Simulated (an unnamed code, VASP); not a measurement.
# Si2HCl (H-SiSi-Cl chair bilayer, like faces together) in two plane-wave programs

One calculation is typed for both programs; each brings its own data sets. How far apart do they land? Of the first pair: The structure shown is the start of the unnamed-code relaxation below; VASP solves that cell, so the two are compared at the walk's first step.

Main program and level: unnamed code; plane waves, with VASP 6.6.1 beside it; RPBE with D3(BJ).

### Step 1. The structure

The cell holds 8 atoms: 2 Cl, 4 Si and 2 H. Its edges and angles: a = 3.663 Å, b = 3.663 Å, c = 52.780 Å, α = 90.0°, β = 90.0°, γ = 120.0°. Vacuum lies along c.

### Step 2. The unnamed code: relaxation, RPBE with D3(BJ)

The unnamed code runs on its PAW soft_1 files.

The two programs are compared at the cell with which this relaxation starts, whose forces are those of its first step.

input.yaml

```yaml
crystal:
  lattice:
    - [3.663, 0.0, 0.0]
    - [-1.8315, 3.1722510541, 0.0]
    - [0.0, 0.0, 52.7800000018]
  atoms:
    - { symbol: Cl, position: [0.6666666667, 0.3333333333, 0.3969306555] }
    - { symbol: Si, position: [0.6666666667, 0.3333333333, 0.4372868511] }
    - { symbol: Si, position: [0.3333333333, 0.6666666667, 0.4513073134] }
    - { symbol: H, position: [0.3333333333, 0.6666666667, 0.4782114437] }
    - { symbol: Cl, position: [0.0, 0.0, 0.6030693445] }
    - { symbol: Si, position: [0.0, 0.0, 0.5627131489] }
    - { symbol: Si, position: [0.6666666667, 0.3333333333, 0.5486926866] }
    - { symbol: H, position: [0.6666666667, 0.3333333333, 0.5217885563] }
  periodic: [true, true, false]
kpoints:
  mp_grid: { grid: [12, 12, 1] }
hamiltonian:
  xc: rpbe
  dispersion: d3bj
  pseudopotentials: { kind: paw, paw: { folder: soft_1 } }
scf:
  occupations: { method: fermi_dirac, width: 0.05 }
  convergence: { dr2_threshold: 1.0e-09 }
relax:
  f_tol: 0.004
  max_steps: 90
  cell: {}
output:
  write_potential: true
  write_density: true
  volumetric_format: npy
```

The run is started by

```sh
dft run input.yaml --threads 4 --pin off --max-ram 6144MiB --backend cpu --events-out ev --progress --plain --runs-dir out
```

Numbers of over 12 decimals in the logs are rounded to 6 here.

Output:

```text
Warning: relax.cell: scf.convergence.dr2_threshold = 1e-9 eV is looser than the 1.83497012567e-10 eV advised for a relaxation that steers and ends on the stress (1e-10 eV for each atom of the cell: 8, times the square of relax.cell.stress_2d_tol = 0.05 N/m over 20.9 Å (the atoms' height at the walk's start and 5 Å past either face), 2.395e-2 GPa, over a crystal's default 0.05). What an SCF threshold leaves in a stress goes as its square root, and in the free energy as the threshold itself, and one threshold admits the most on a small cell: [figures from the program's tests cut] Set scf.convergence.dr2_threshold to 1.83497012567e-10 eV or tighter. [rest of the remark cut]
Engine: dft, aarch64-unknown-linux-gnu
Pseudopotentials: kind: paw
Pseudopotential: Cl, paw, valence charge 7, recommended cutoff 420 eV (normal), soft_1/Cl.paw
Pseudopotential: Si, paw, valence charge 4, recommended cutoff 420 eV (normal), soft_1/Si.paw
Pseudopotential: H, paw, valence charge 1, recommended cutoff 420 eV (normal), soft_1/H.paw
Functional definition: RPBE
  parameter kappa = 0.804
  parameter beta = 0.066725
  exchange = rpbe_x(kappa = kappa, mu = beta*pi^2/3)
  correlation = pbe_c(beta = beta)
Crystal: 8 atoms, lattice volume = 613.301 Å³
Basis set: ecut = 420 eV, 11913 PW (Γ), exchange–correlation on 50×50×720 points (8 copies of the dense FFT grid, shifted against one another)
Bands: 24, of which v1, the nominal top of the filled ones, is band 16 counted from 1 (15 counted from 0)
Symmetry: 6 space group operations
Space group: P3m1 (ITA 156), of the structure as read, at distance tolerance 8.5e-5 Å
k-points: 19 of 144 (time reversal used)
Non-local potential: Cl, projectors of the file, l = 0: 2, l = 1: 2, l = 2: 1
Non-local potential: Si, projectors of the file, l = 0: 2, l = 1: 2, l = 2: 1
Non-local potential: H, projectors of the file, l = 0: 2, l = 1: 1
PAW form: soft (Blöchl's): semilocal exchange-correlation on the pseudo side does not see the compensation charge
PAW frozen core: Cl, regenerated for the run's functional, and the local potential with it (the file was generated under x = pbe(κ = 0.804, μ = 0.219515), c = pbe(β = 0.066725))
PAW frozen core: Si, regenerated for the run's functional, and the local potential with it (the file was generated under x = pbe(κ = 0.804, μ = 0.219515), c = pbe(β = 0.066725))
PAW one-centre angular grid: Cl, 110 points (default); XC on 64 Gauss nodes
PAW one-centre angular grid: Si, 110 points (default); XC on 64 Gauss nodes
PAW one-centre angular grid: H, 110 points (default); XC on 64 Gauss nodes
Initial density: superposition of atomic densities (neutral atoms: chi_scale 0, normalization atom)
Initial wavefunctions: pseudopotential atomic-orbital guess
Functional: x = rpbe, c = pbe(β = 0.066725)
SCF iter   1: F=—  HF=-4762.268315 eV  |F-HF|=—  |Δ(HF+E_count)|=         —  Δρ=2.88e-2  dr2=4.43e0  ethr=3.10e-3  ⟨swp⟩=19.8  Hψ=5283  notcnv=0  defer=1
preconditioner: auto → Resta (q_TF=auto, 1.668 Å⁻¹)  ε∞=1.7  [insulator: Δε(μ)=2.069 eV  Ē_g=10.164 eV  σ=0.050 eV  W_gap=1.00  n_scr=28 (ndim 8)  ℏωp=8.5 eV  f_vac=0.721  D(μ)=0.00/eV (n_scr^D=0)  ε∞_Penn≈1.7  vacuum switching on, ρ_ref=7.5e-3 e/Å³]
SCF iter   2: F=—  HF=-4761.227164 eV  |F-HF|=—  |Δ(HF+E_count)|=    1.04e0  Δρ=1.30e-2  dr2=9.21e-1  ethr=3.10e-3  ⟨swp⟩=3.5  Hψ=1030  notcnv=0  defer=57
SCF iter   3: F=—  HF=-4761.066050 eV  |F-HF|=—  |Δ(HF+E_count)|=   1.61e-1  Δρ=2.53e-3  dr2=2.57e-1  ethr=2.88e-3  ⟨swp⟩=4.4  Hψ=996  notcnv=0  defer=57
SCF iter   4: F=—  HF=-4761.028311 eV  |F-HF|=—  |Δ(HF+E_count)|=   3.77e-2  Δρ=1.02e-3  dr2=2.24e-2  ethr=8.03e-4  ⟨swp⟩=4.0  Hψ=928  notcnv=0  defer=52
SCF iter   5: F=—  HF=-4761.028980 eV  |F-HF|=—  |Δ(HF+E_count)|=   6.70e-4  Δρ=4.95e-4  dr2=1.29e-3  ethr=7.00e-5  ⟨swp⟩=3.2  Hψ=921  notcnv=0  defer=49
SCF iter   6: F=—  HF=-4761.030110 eV  |F-HF|=—  |Δ(HF+E_count)|=   1.13e-3  Δρ=1.18e-4  dr2=9.95e-5  ethr=4.04e-6  ⟨swp⟩=3.6  Hψ=976  notcnv=0  defer=49
SCF iter   7: F=—  HF=-4761.030297 eV  |F-HF|=—  |Δ(HF+E_count)|=   1.87e-4  Δρ=2.97e-5  dr2=6.99e-6  ethr=3.11e-7  ⟨swp⟩=2.8  Hψ=837  notcnv=0  defer=49
SCF iter   8: F=—  HF=-4761.030309 eV  |F-HF|=—  |Δ(HF+E_count)|=   1.19e-5  Δρ=9.48e-6  dr2=1.13e-6  ethr=2.19e-8  ⟨swp⟩=2.8  Hψ=837  notcnv=0  defer=49
[...]
relax step  11: F+E_penalty+E_count = -4761.49868351 eV  Δ(F+E_penalty+E_count) = -2.270e-5 eV  max|allowed force component| = 3.559e-3 eV/Å  Δτ_max = 0.0117 Å  P = +0.006 N/m  Ω = 667.953 Å³  energy of the carried Pulay correction = -2.216e-3 eV  fix = [c, alpha, beta]  reactions: c +0.000 N/m  (9 SCF iters, accepted)
Basis set: ecut = 420 eV, 13029 PW (Γ), exchange–correlation on 54×54×720 points (8 copies of the dense FFT grid, shifted against one another)
Initial wavefunctions: pseudopotential atomic-orbital guess (no wavefunctions were taken with the density)
iter 1 solved again at ethr=1.43e-6 eV; its pass at ethr=3.10e-3 eV (dr2=4.57e-4 eV) is discarded
SCF iter   1: F=—  HF=-4761.497222 eV  |F-HF|=—  |Δ(HF+E_count)|=         —  Δρ=1.29e-4  dr2=4.82e-6  ethr=1.43e-6  ⟨swp⟩=5.2  Hψ=6883  notcnv=0
preconditioner: auto → Resta (q_TF=auto, 1.644 Å⁻¹)  ε∞=1.7  [insulator: Δε(μ)=1.376 eV  Ē_g=10.069 eV  σ=0.050 eV  W_gap=1.00  n_scr=26 (ndim 8)  ℏωp=8.1 eV  f_vac=0.761  D(μ)=0.00/eV (n_scr^D=0)  ε∞_Penn≈1.7  vacuum switching on, ρ_ref=7.4e-3 e/Å³]
SCF iter   2: F=—  HF=-4761.500079 eV  |F-HF|=—  |Δ(HF+E_count)|=   2.86e-3  Δρ=6.45e-5  dr2=1.21e-6  ethr=1.51e-8  ⟨swp⟩=3.2  Hψ=1019  notcnv=0
SCF iter   3: F=—  HF=-4761.501405 eV  |F-HF|=—  |Δ(HF+E_count)|=   1.33e-3  Δρ=9.41e-6  dr2=1.33e-6  ethr=3.78e-9  ⟨swp⟩=3.5  Hψ=992  notcnv=0
SCF iter   4: F=—  HF=-4761.501431 eV  |F-HF|=—  |Δ(HF+E_count)|=   2.65e-5  Δρ=3.67e-6  dr2=2.18e-8  ethr=3.78e-9  ⟨swp⟩=1.9  Hψ=593  notcnv=0
SCF iter   5: F=—  HF=-4761.501442 eV  |F-HF|=—  |Δ(HF+E_count)|=   1.08e-5  Δρ=8.76e-7  dr2=1.10e-8  ethr=6.80e-11  ⟨swp⟩=3.8  Hψ=1162  notcnv=0
SCF iter   6: F=—  HF=-4761.501441 eV  |F-HF|=—  |Δ(HF+E_count)|=   2.97e-7  Δρ=3.84e-7  dr2=1.52e-9  ethr=3.45e-11  ⟨swp⟩=2.5  Hψ=748  notcnv=0
SCF iter   7: F=-4761.501442 eV  HF=-4761.501442 eV  |F-HF|=8.02e-8  |Δ(HF+E_count)|=   2.25e-7  Δρ=1.62e-7  dr2=8.00e-10  ethr=3.13e-12  ⟨swp⟩=19.6  Hψ=4435  notcnv=0
SCF 12 converged in 7 iterations: F = -4761.501442 eV  dr2 = 8.00e-10
relax step  12: F+E_penalty+E_count = -4761.50144178 eV  Δ(F+E_penalty+E_count) = -2.758e-3 eV  max|allowed force component| = 2.744e-3 eV/Å  Δτ_max = 0.0000 Å  P = +0.025 N/m  Ω = 667.953 Å³  fix = [c, alpha, beta]  reactions: c +0.000 N/m  stress off target by 2.54e-2 N/m on what of the cell is left free  SCF on the basis re-selected at this cell (its energy is not comparable with the rows above)  (7 SCF iters)
basis re-selected at this cell: Δ(F+E_penalty+E_count) = -2.758e-3 eV, ΔP = +0.019 N/m vs the last step (what re-selecting the basis moved, of the pressure what is left beyond the Pulay correction that the steps carried, after the strain that the cell walked since its last selection, with what the two solves' SCF thresholds leave and, on support functions, any second-order correction that the steps lacked; it is no measure of the basis error at this ecutwfc). The dense FFT grid was sized anew with the basis: this SCF ran on 27×27×360 points, the steps before it on 25×25×360, so part of this shift can come from that change (see relax.cell in the input reference). [rest of the remark cut]
WARN: The input density's exchange-correlation potential varies sharply where the density is thin. Do not read a vacuum level from v_tot or v_xc, or from such a field of the output density. On a cell that repeats whose density bears no net charge and no dipole along the vacuum's axis use v_es (v_loc + v_h of the components); under efield.dipole_correction with no amplitude use v_es + v_field, which holds any external [...]
SCF converged after 7 iterations
Free energy (F): -4761.501442 eV
Harris-Foulkes:  -4761.501442 eV  (|F-HF|=8.02e-8)
Internal energy: -4761.501442 eV  (E = F + TS)
E sigma→0 (E₀):  -4761.501442 eV
Entropy (-TS):   -0.000000 eV (-0.000 meV/atom)
Fermi energy:    -5.186204 eV
--- Per-component energies (eV) ---
  E_band       = -370.613689
  E_kinetic    = 499.945996
  E_local      = -69092.540329  (includes V_loc(G=0)·N_el)
  E_nonlocal   = 152.445779
  E_hartree    = 34264.804795
  E_xc         = -461.321280
  E_vxc        = -448.375413  (∫ρ·V_xc dr)
  E_paw        = -3384.278157  (= ΣΔE_a)
  E_vpaw       = -11.697544  (= ΣTr[D̂ρ^β])
  E_aug_tail   = -0.001583  (compensation charges beyond the density's cutoff)
  E_ewald      = 33264.847354
  E_disp       = -5.224232  (pairwise vdW)
  E_core_change = -0.179786  (= ΣΔE_core)
  E_smearing   = -0.000000  (= −TS)
  E_closure    = -0.000000  (closes the sum)
  Σ components = -4761.501442   (vs F -4761.501442, Δ=0.00e0)
--- Forces (eV/Å), atoms counted from 1 ---
  atom   1  Cl    -0.00000000    -0.00000000     0.00113363
  atom   2  Si     0.00000000     0.00000000    -0.00062294
  atom   3  Si     0.00000000    -0.00000000     0.00050875
  atom   4  H      0.00000000     0.00000000    -0.00088741
  atom   5  Cl    -0.00000000    -0.00000000    -0.00224770
  atom   6  Si     0.00000000     0.00000000     0.00019059
  atom   7  Si     0.00000000    -0.00000000     0.00274185
  atom   8  H      0.00000000    -0.00000000    -0.00083179
  max |Σ_I F_I| component: 1.50e-5 eV/Å
--- 2D stress c σ (N/m, compression-positive) ---
        0.025397      -0.000000      -0.000000
       -0.000000       0.025397      -0.000000
       -0.000000      -0.000000       0.000000
  P = ½ c Tr σ = 0.0254 N/m
--- Band table (eV; the first three rows and the last of 19) ---
  k-point 0: bands = [... 12 lower, -5.9889, -5.9889, -5.9007, -5.9007, -4.5250, -3.6341, -2.2751, -2.2751, ... 4 higher]
  k-point 1: bands = [... 12 lower, -6.4671, -6.3888, -6.1357, -6.0213, -4.1996, -3.2716, -2.3314, -2.1557, ... 4 higher]
  k-point 2: bands = [... 12 lower, -7.3636, -6.9772, -6.4444, -6.2999, -3.9445, -3.1315, -2.5111, -1.8771, ... 4 higher]
  k-point 18: bands = [... 12 lower, -8.4975, -8.3191, -8.1721, -7.9448, -2.8456, -2.2940, -1.6395, -0.9150, ... 4 higher]
  the weakly bound empty levels are not read free of the cell's end (no_gap_told)
--- Relaxed structure (11 steps of the walk, 11 accepted, 1 SCFs on fresh bases) ---
  F+E_penalty+E_count = -4761.50144178 eV   max|allowed force component| = 2.744e-3 eV/Å   (the final SCF, on the basis selected at the relaxed cell)
  cell:  # Å, volume = 667.9527 Å³
    - [3.822723, 0.0, 0]
    - [-1.911362, 3.310575, 0]
    - [0, 0, 52.7800000018]
  atoms:
    - { symbol: Cl, position: [0.666667, 0.333333, 0.415301] }
    - { symbol: Si, position: [0.666667, 0.333333, 0.454417] }
    - { symbol: Si, position: [0.333333, 0.666667, 0.468013] }
    - { symbol: H, position: [0.333333, 0.666667, 0.496214] }
    - { symbol: Cl, position: [-2.2798227802479686e-18, -9.251858538489117e-17, 0.584666] }
    - { symbol: Si, position: [-9.50213648038767e-19, -9.251858538489117e-17, 0.545556] }
    - { symbol: Si, position: [0.666667, 0.333333, 0.532007] }
    - { symbol: H, position: [0.666667, 0.333333, 0.503826] }
```

Wall time 2.9 min (4 threads of Arm Neoverse N1, shared host); peak memory 1 GiB.

Reading the cycles: dr2 is the Hartree energy of the density residual (eV), the measure of convergence; HF is the Harris–Foulkes estimate of the energy, which meets the free energy F at convergence.

(Part 1 of 2 ends here.)

[Lines on the potential files, build, host, timing and source positions are cut from VASP's logs without a mark.]

[Logs are printed without paths, hosts, clocks, repeated set-up lines and the standing remarks that a program may print on its own settings, such as how far it seeks lower states.]

[Hosts, paths, dates, database ids (printed as entryN), source tags and the programs' standing remarks are cut or masked in the printed files.]

[VASP runs that did not converge can be left out without a line of their own.]
